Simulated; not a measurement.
The calculation used DFT PBE, scalar-relativistic, plane waves, PAW. All cells share a 420 eV cutoff and Γ-centred k meshes spaced at most about 0.3 Å⁻¹ (about 0.25 or finer for metals, 2π included). Spin is collinear in cells that carry moments; the others ran without spin or lost their moments.

Energies over the elements count from the elements' standard structures at the same level (N₂ as a molecule), with no fitted energy shifts.

All energies are static (0 K, no zero-point motion). Only the structures computed here compete, so a lower one can exist.

A search for Ti₂AlN₃ gave 8 distinct relaxed structures. Coordination counts N atoms around Al and Ti (those within 1.25 times the shortest such distance or 1.15 times the sum of covalent radii, 1.27 where that leaves under three; the shortest distance is added where it exceeds 1.18 times the sum of covalent radii). Cells relaxed within their symmetry can be saddle points.

Task: What is the best candidate for Ti₂AlN₃?

Result: The one with Ti and Al ordered on rock salt sites, space group P-3m1 (No. 164), reached from: Ti and Al ordered on rock salt sites. It has a = 2.961 Å, c = 7.313 Å, 9.3 Å³/atom, no gap on the mesh. Ti has 6 N at 2.08–2.17 Å, 9 Ti at 2.91–2.96 Å and 3 Al at 3.01 Å; Al is surrounded by 6 N at 2.05 Å, 6 Al at 2.96 Å and 6 Ti at 3.01 Å; around N on a site of symmetry -3m lie 6 Ti at 2.08 Å; around N on a site of symmetry 3m lie 3 Al at 2.05 Å and 3 Ti at 2.17 Å. Its energy over the elements is −1.49 eV/atom. A negative formation energy is needed for stability but isn't enough: competing phases decide. An observed structure of this formula, if there is one, may be missing.

```
Ti Al N
1.0
     2.96061    0.00000    0.00000
    -1.48030    2.56396    0.00000
     0.00000    0.00000    7.31306
Ti Al N
2 1 3
Cartesian
  0.0000 1.7093 4.8359
  1.4803 0.8547 2.4771
  0.0000 0.0000 0.0000
  0.0000 0.0000 3.6565
  0.0000 1.7093 1.1384
  1.4803 0.8547 6.1747
```

Task: How much higher is the P4/mmm structure with 24.5 Å³/atom and coordination Ti 2, Al 2 (reached from: random cell)?

Result: 2.35 eV/atom. It has no gap on its mesh. It has parallel moments up to 0.2 μB.

Task: How much higher is the P6/mmm structure with 11.4 Å³/atom and coordination Ti 6, Al 12 from 3.0 Å (reached from: GdAl3Pd2 type (P6/mmm))?

Result: 0.76 eV/atom. It has no gap on its mesh.
